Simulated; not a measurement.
Here is an unrelaxed guess for Ag3O.

```yaml
crystal:
  lattice:
    - [0.00000, 3.51317, 3.51317]
    - [3.51317, 0.00000, 3.51317]
    - [3.51317, 3.51317, 0.00000]
  atoms:
    - { symbol: Ag, position: [0.75000, 0.75000, 0.75000] }
    - { symbol: Ag, position: [0.00000, 0.00000, 0.00000] }
    - { symbol: Ag, position: [0.25000, 0.25000, 0.25000] }
    - { symbol: O, position: [0.50000, 0.50000, 0.50000] }
```

Method: DFT PBE, scalar-relativistic, plane waves, PAW. Plane waves to 420 eV, a k mesh through Γ of 4×4×4 on the computed 4-atom cell and Gaussian smearing (0.10 eV); no spin polarisation.

Formation energies are uncorrected and refer to the elements' standard structures at the same level (O₂ as a molecule).

Question: Estimate its pressure, forces and energy as it stands.

Answer: The pressure is -12.5 GPa (it wants to contract), the largest force is 0.00 eV/Å (symmetry fixes the atoms), and the energy is +0.61 eV/atom against the elements. The shortest distance is 3.04 Å.

Question: Is it a good guess?

Answer: A rough one: relaxing gains about 0.35 eV/atom (the start's value is from the coarse mesh, so the gain is rough) in 12 ionic steps and ends at +0.26 eV/atom on the finer mesh. The symmetry stays Fm-3m (No. 225). The end has the BiF3 (D0_3) type. The volume per atom shrinks by 27.6 %, from 21.7 to 15.7 Å³. The shortest distance goes from 3.04 Å (Ag–O and Ag–Ag) to 2.73 Å (Ag–O and Ag–Ag). Conventional cell: a = 6.309 Å. Ag on a site of symmetry -43m has 4 Ag at 2.73 Å, 4 O at 2.73 Å and 6 Ag at 3.15 Å; around Ag on a site of symmetry m-3m lie 8 Ag at 2.73 Å and 6 O at 3.15 Å; around O lie 8 Ag at 2.73 Å and 6 Ag at 3.15 Å.

The last run used a 12×12×12 mesh for its 4-atom cell and Gaussian smearing of 0.10 eV. An odd number of electrons in the primitive cell allows no gap without spin; a larger cell or a magnetic state could open one. The relaxation can't lower the symmetry of the start, and the grade says only how near the guess is to its own end. A structure relaxed within its symmetry needn't be a true minimum. Another cell of Ag3O relaxed alike, in P-6m2, lies 178 meV/atom lower, so this cell isn't the stable form at this level.

Wall times with 4 atoms in the input, where recorded: PBE single point (3 runs), 1.5 to 8 s each; PBE cell relaxation (4 runs), 4.2 s to 2.5 min each. They ran on one thread of Arm Neoverse V2. Launch command: `dft run input.yaml --threads 1 --pin off --max-ram 2560MiB --backend cpu --events-out ev --progress --plain --runs-dir out`. The times give a sense of scale, and aren't a controlled comparison. The hosts were shared with other jobs. The program was a development build.
